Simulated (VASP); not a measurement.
CdSe, 2 atoms in the cell. The cell holds a slab with vacuum, 2 atoms: a = 4.314 Å, b = 4.381 Å, c = 28.000 Å, α = 90.00°, β = 90.00°, γ = 119.50°. The cell was built by a generator and needn't be a form met in nature. The cell isn't the ideal one: strain along x -0.020, atoms relaxed.

```yaml
Program: VASP 6.6.1
Task: single point
Functional: PBE
Dispersion: D3(BJ)
Potentials_or_basis: VASP PAW PBE potentials, release 64 (Cd, Se)
Cutoff: 520 eV
k_mesh: 9 × 9 × 1
Occupations: gaussian, width 0.02 eV
Spin: no spin polarisation
Dipole_correction: yes
Further_INCAR_settings: ALGO = Fast; EDIFF = 1e-06; NBANDS = 16
```

Potentials or basis: VASP PAW PBE potentials, release 64 (Cd, Se).

Run with:

```sh
$ cat potpaw_PBE.64/Cd/POTCAR potpaw_PBE.64/Se/POTCAR > POTCAR
$ mpirun -np 1 vasp_std > vasp.out
```

Hardware: 1 thread of Intel(R) Xeon(R) 6975P-C (Granite Rapids), with other jobs on the host.

Question: How long does it take, and how much memory?

Answer: Wall time 3.3 min on 1 thread of Intel(R) Xeon(R) 6975P-C (Granite Rapids), with other jobs on the host, peak memory 0.65 GiB. Counts: scf iterations 23, k points 25.
